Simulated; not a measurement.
Theory: DFT PBE, scalar-relativistic, plane waves, PAW. Plane waves to 420 eV, a 6×6×6 mesh through Γ for the 5-atom cell and 0.02 eV Gaussian smearing; no spin polarisation.

Formation energies are uncorrected and count from the elements' standard states at the same level.

**Question.** Find a candidate trigonal semiconductor that holds Ba and 1 more element, with a gap near 2.6 eV, a formation energy near −0.28 eV/atom and a density near 3.65 g/cm³, in a cell of 5 atoms.

**Answer.** BaH4, space group R-3m (No. 166). Around Ba lie 8 H at 2.75–2.76 Å, 6 H at 2.98 Å and 6 H at 3.41 Å; H on its first site has 1 H at 0.77 Å, 1 H at 2.17 Å, 3 H at 2.71 Å, 4 H at 2.94–2.98 Å and 3 Ba at 2.98 Å; H on its second site is surrounded by 1 H at 2.17 Å, 3 H at 2.71 Å and 4 Ba at 2.75–2.76 Å.

```xyz
5
Lattice="2.2908 1.3226 3.5360 -2.2908 1.3226 3.5360 0.0000 -2.6452 3.5360" Properties=species:S:1:pos:R:3 pbc="T T T"
Ba    0.0000    0.0000    0.0000
H     0.0000    0.0000    5.6892
H     0.0000    0.0000    4.9187
H     0.0000    0.0000    2.7491
H     0.0000    0.0000    7.8588
```

| Item | Value |
| --- | --- |
| Volume per atom | 12.86 Å³ |
| Density | 3.65 g/cm³ |
| Energy over the elements | −0.283 eV/atom |
| Gap on the 6×6×6 mesh of the 5-atom cell | 2.65 eV |

The cell was found from a structure generator's guess, not taken from experiment. The answer needn't be unique; the calculation gave this one.

Kohn–Sham gaps at this level usually fall short of measured ones. With hydrogen, zero-point motion can shift formation energies by some tens of meV/atom. This cell was reached by moving the atoms of another relaxed cell at random and relaxing again, last within the group found; it had no such test of its own.

Wall-clock times with 5 atoms in the input, where recorded: PBE single point, 3.1 s; PBE cell relaxation, 16 s. They ran on one thread of Arm Neoverse N1. Launch command: `dft run input.yaml --threads 1 --pin off --max-ram 2560MiB --backend cpu --events-out ev --progress --plain --runs-dir out`. This isn't a like-for-like benchmark. The hosts were shared with other jobs. The program was a development build.
